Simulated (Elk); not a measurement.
# Eigenvalues along a path: a virtual crystal with nuclear charges 47.00, 47.75

```
cell (Å)
  3.2415 0.0000 0.0000
  0.0000 3.2415 0.0000
  0.0000 0.0000 3.2415
atom  nuclear charge  fractional position
  1  47.00  0.0000 0.0000 0.0000
  2  47.75  0.5000 0.5000 0.5000
```

This is a prototype cell at a chosen volume, and whether it is the ground state is a separate question.

Computed with Elk 11.2.3 (with local patches); functional PBE, scalar-relativistic. Settings: a Γ-centred 11×11×11 k mesh, Fermi–Dirac smearing of 0.054 eV, R·Kmax = 7.5, lmax = 8, sphere radii Ag 2.40, Z=47.75 2.40 bohr, no spin polarisation. Methods: all-electron APW+lo with Dirac cores.

This run: nuclear charges 47 and 47.75.

Fractional nuclear charges stand for the mean of neighbouring elements (virtual-crystal approximation).

Elk's basis wasn't converged run by run.

Path points, in fractions of the reciprocal vectors: Γ (0.000, 0.000, 0.000), X (0.000, 0.500, 0.000), M (0.500, 0.500, 0.000), R (0.500, 0.500, 0.500). The distance column jumps between branches of the path. Levels in eV from the Fermi level; bands 8 to 25, counted from the lowest band of the run. The gap is zero.

```
# k(1/Å) point b8 b9 b10 b11 b12 b13 b14 b15 b16 b17 b18 b19 b20 b21 b22 b23 b24 b25
0.000 Γ -9.01 -8.64 -8.64 -7.60 -7.60 -7.60 -5.09 -5.09 -4.16 -4.16 -4.16 5.66 5.66 5.66 11.31 11.95 11.95 18.02
0.194 - -8.85 -8.60 -8.56 -7.60 -7.60 -7.57 -5.13 -5.05 -4.25 -4.25 -4.19 4.51 5.97 5.97 11.54 11.99 13.09 17.33
0.388 - -8.49 -8.49 -8.24 -7.64 -7.64 -7.51 -5.25 -4.97 -4.49 -4.49 -4.26 2.38 6.85 6.85 11.58 12.08 15.91 16.09
0.582 - -8.35 -8.24 -7.66 -7.66 -7.49 -7.43 -5.41 -4.80 -4.76 -4.76 -4.36 0.22 8.18 8.18 11.70 12.24 14.95 15.79
0.775 - -8.22 -8.06 -7.69 -7.69 -7.37 -6.63 -5.56 -4.97 -4.97 -4.53 -4.45 -1.67 9.84 9.84 12.07 12.48 13.76 13.76
0.969 X -8.17 -7.99 -7.70 -7.70 -7.34 -6.20 -5.62 -5.05 -5.05 -4.49 -4.20 -2.69 11.61 11.61 11.85 11.85 12.63 12.75
1.163 - -8.16 -7.92 -7.86 -7.74 -7.43 -5.96 -5.52 -5.25 -4.94 -4.45 -3.87 -2.63 9.44 9.77 11.70 11.99 12.68 13.31
1.357 - -8.20 -8.18 -7.85 -7.69 -7.66 -5.52 -5.44 -5.27 -4.68 -4.36 -3.23 -2.44 7.01 7.33 11.95 12.40 12.67 13.16
1.551 - -8.47 -8.29 -7.97 -7.88 -7.35 -5.69 -5.07 -4.75 -4.41 -4.25 -2.48 -2.11 4.86 5.15 12.30 12.64 12.91 13.00
1.745 - -8.67 -8.37 -8.07 -8.04 -7.09 -5.74 -4.89 -4.22 -4.22 -4.18 -1.71 -1.61 3.17 3.42 12.61 12.65 12.69 13.63
1.938 M -8.73 -8.39 -8.10 -8.10 -6.99 -5.74 -4.83 -4.14 -4.14 -4.01 -1.29 -1.29 2.45 2.68 12.59 12.59 12.80 13.93
2.167 - -8.64 -8.36 -8.07 -8.01 -7.12 -5.75 -4.91 -4.27 -4.24 -4.15 -2.56 -0.75 2.61 4.23 12.28 12.47 12.89 13.95
2.395 - -8.42 -8.30 -7.97 -7.78 -7.47 -5.87 -5.11 -4.61 -4.55 -4.25 -4.16 0.48 2.81 7.26 10.63 12.23 13.74 15.09
2.624 - -8.32 -8.18 -7.90 -7.85 -7.55 -6.70 -5.18 -4.87 -4.85 -4.75 -4.16 2.00 3.24 8.82 10.66 12.04 15.06 16.94
2.852 - -8.45 -8.28 -8.23 -7.72 -7.52 -7.48 -5.16 -5.00 -4.63 -4.62 -4.16 3.60 3.99 7.23 11.86 14.18 14.62 15.58
3.081 - -8.78 -8.57 -8.54 -7.63 -7.61 -7.55 -5.12 -5.07 -4.32 -4.29 -4.16 5.01 5.02 6.08 11.76 12.75 12.79 17.01
3.309 Γ -9.01 -8.64 -8.64 -7.60 -7.60 -7.60 -5.09 -5.09 -4.16 -4.16 -4.16 5.66 5.66 5.66 11.31 11.95 11.95 18.02
3.549 - -8.76 -8.55 -8.55 -7.63 -7.63 -7.54 -5.09 -5.09 -4.38 -4.21 -4.21 5.29 5.32 5.32 12.45 12.57 12.57 17.22
3.789 - -8.32 -8.32 -8.18 -7.72 -7.72 -7.36 -5.07 -5.07 -4.73 -4.36 -4.36 4.59 4.59 4.69 14.14 14.14 15.07 15.07
4.028 - -8.02 -8.02 -7.97 -7.87 -7.87 -6.84 -4.98 -4.98 -4.56 -4.56 -4.45 3.86 3.86 4.23 12.55 12.55 12.94 16.44
4.268 - -8.19 -8.03 -8.03 -7.69 -7.69 -6.28 -5.05 -5.05 -4.55 -4.55 -3.07 3.41 3.41 3.94 9.73 10.24 10.24 15.59
4.508 - -8.33 -8.14 -8.14 -7.39 -7.39 -5.98 -5.39 -5.39 -4.28 -4.28 -0.88 3.40 3.40 3.79 7.23 8.18 8.18 11.88
4.748 - -8.28 -8.20 -8.20 -7.12 -7.12 -5.92 -5.77 -5.77 -4.07 -4.07 1.77 3.78 3.92 3.92 5.62 6.41 6.41 8.26
4.988 R -8.22 -8.22 -8.22 -6.98 -6.98 -5.95 -5.95 -5.95 -3.99 -3.99 3.62 4.86 4.86 4.86 5.03 5.06 5.06 5.06
5.216 - -8.28 -8.21 -8.20 -7.16 -7.06 -5.89 -5.80 -5.78 -4.09 -4.03 2.39 2.54 4.26 5.14 5.22 5.27 7.43 7.69
5.445 - -8.37 -8.14 -8.14 -7.49 -7.24 -5.75 -5.49 -5.47 -4.36 -4.12 0.46 0.49 4.97 5.76 5.89 5.96 10.25 10.67
5.673 - -8.36 -8.05 -8.00 -7.79 -7.47 -5.58 -5.29 -5.24 -4.75 -4.24 -1.24 -1.12 6.18 6.72 6.91 7.21 13.22 13.78
5.901 - -8.20 -8.01 -7.91 -7.83 -7.66 -5.45 -5.39 -5.16 -5.11 -4.34 -2.66 -2.16 7.81 8.14 8.31 8.78 15.53 16.09
6.130 - -8.13 -7.93 -7.90 -7.77 -7.47 -5.91 -5.48 -5.20 -5.06 -4.44 -3.72 -2.59 9.79 10.02 10.04 10.55 14.44 14.62
6.358 X -8.17 -7.99 -7.70 -7.70 -7.34 -6.20 -5.62 -5.05 -5.05 -4.49 -4.20 -2.69 11.61 11.61 11.85 11.85 12.63 12.75
7.729 R -8.22 -8.22 -8.22 -6.98 -6.98 -5.95 -5.95 -5.95 -3.99 -3.99 3.62 4.86 4.86 4.86 5.03 5.06 5.06 5.06
7.971 - -8.29 -8.20 -8.20 -7.26 -6.98 -5.86 -5.76 -5.76 -4.13 -3.99 2.84 2.84 3.10 3.68 6.27 6.92 7.22 7.22
8.213 - -8.47 -8.16 -8.16 -7.79 -6.98 -5.77 -5.26 -5.26 -4.45 -3.99 0.95 0.95 2.66 3.02 8.56 9.49 9.51 9.51
8.456 - -8.66 -8.24 -8.12 -8.12 -6.99 -5.75 -4.73 -4.58 -4.58 -4.01 -0.58 -0.58 2.48 2.74 11.20 11.57 11.57 12.28
8.698 M -8.73 -8.39 -8.10 -8.10 -6.99 -5.74 -4.83 -4.14 -4.14 -4.01 -1.29 -1.29 2.45 2.68 12.59 12.59 12.80 13.93
```

The Elk run behind this (2 atoms in its input) needed 29 s (wall time) on one thread of Arm Neoverse V1. Command: `OMP_NUM_THREADS=1 elk`. The host was shared, so the time is rough.
